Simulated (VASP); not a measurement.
# TePt: density of states with PBE

TePt:

```
Pt Te
1.0
     3.95488    0.00000    0.00000
    -1.97744    3.42502    0.00000
     0.00000    0.00000    3.85976
Pt Te
1 1
Cartesian
  0.0000 0.0000 0.0000
  1.9774 1.1417 1.9299
```

Measurements of this composition are mostly on another form, of space group No. 166.

| Quantity | Value |
| --- | --- |
| Program | VASP 6.6.1 |
| Task | density of states |
| Functional | PBE |
| Potentials or basis | VASP PAW PBE potentials, release 64 (Pt, Te) |
| Cutoff | 520 eV |
| k mesh | 8 × 8 × 7 |
| Occupations | gaussian, width 0.02 eV |
| Spin | no spin polarisation |
| k mesh for the DOS | 12 × 12 × 11 |
| Occupations for the DOS | tetrahedron |
| Further INCAR settings | ALGO = Fast; EDIFF = 1e-06; NBANDS = 15 |

```json
{
  "Valence electrons inside the program's atomic spheres": "Pt 8.95; Te 3.17"
}
```

Levels at points of the mesh, in eV from the Fermi level:
```
           k point  band 6  band 7  band 8  band 9  band 10  band 11
(0.00, 0.00, 0.00)   -2.13   -1.52    0.38    0.85     0.85     6.07
(0.50, 0.00, 0.00)   -2.24   -1.48   -1.17    1.41     2.34     5.37
```

States per cell in windows of 1 eV (zero at the Fermi level; states under -8 eV left out):
```csv
from (eV),total,Pt1_d,Te2_p,Pt1_p,Pt1_s,Te2_d,Te2_s
-8.0,0.00,0.00,0.00,0.00,0.00,0.00,0.00
-7.0,0.04,0.00,0.01,0.00,0.01,0.00,0.00
-6.0,1.19,0.15,0.28,0.02,0.18,0.00,0.01
-5.0,1.48,0.39,0.36,0.04,0.08,0.00,0.02
-4.0,3.11,1.51,0.59,0.07,0.02,0.01,0.01
-3.0,3.02,2.41,0.07,0.02,0.03,0.02,0.00
-2.0,3.47,2.76,0.11,0.02,0.11,0.01,0.06
-1.0,1.56,0.77,0.26,0.06,0.08,0.01,0.03
0.0,1.75,0.60,0.48,0.07,0.10,0.02,0.01
1.0,0.77,0.22,0.22,0.03,0.08,0.01,0.00
2.0,0.56,0.05,0.10,0.04,0.14,0.02,0.02
3.0,0.87,0.06,0.19,0.05,0.20,0.03,0.02
4.0,0.54,0.04,0.06,0.08,0.04,0.04,0.01
5.0,1.57,0.10,0.13,0.27,0.03,0.14,0.05
6.0,1.01,0.04,0.07,0.21,0.01,0.14,0.01
7.0,1.84,0.10,0.15,0.32,0.03,0.27,0.01
```

Run time: 56 s on 1 thread of Intel(R) Xeon(R) Platinum 8488C (Sapphire Rapids), on a shared host, peak memory 0.22 GiB.

 The run has no spin-orbit coupling, so splittings on Pt, Te are missing.
